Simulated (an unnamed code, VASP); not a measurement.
## AlAs in VASP and in the unnamed code

```
Al As
1.0
    -0.06548    2.77344    2.77344
     2.77344   -0.06548    2.77344
     2.77344    2.77344   -0.06548
Al As
1 1
Direct
  0.99807 0.99807 0.99807
  0.25193 0.25193 0.25193
```

Change from the starting cell: shear_111 strain -3.5%.

Alike in both runs: task single point; functional PBE; k mesh 8 × 8 × 8; occupations fermi-dirac, width 0.02 eV; no spin polarisation.

|  | VASP | unnamed code |
| --- | --- | --- |
| version | VASP 6.6.1 | unnamed code |
| potentials or method | VASP PAW PBE potentials, release 64 (Al, As) | plane waves, PAW |
| plane-wave cutoff (eV) | 520 | 420 |
| valence electrons in the cell | 8 | 18 |

|  | VASP | unnamed code | unnamed code less VASP |
| --- | --- | --- | --- |
| gap on the k mesh at the Fermi level (eV) | 1.15 | 1.16 | +0.012 |
| pressure (GPa) | 4.9 | 4.7 | -0.22 |
| largest component of the traceless stress (GPa) | 1.28 | 1.27 | -0.005 |
| rms of the force components (eV/Å) | 0.016 | 0.014 | -0.0014 |

Atom by atom the forces differ by 0.001 eV/Å (rms over components). The two sets of potentials don't hold the same shells in valence.

A k mesh can miss the band edges.
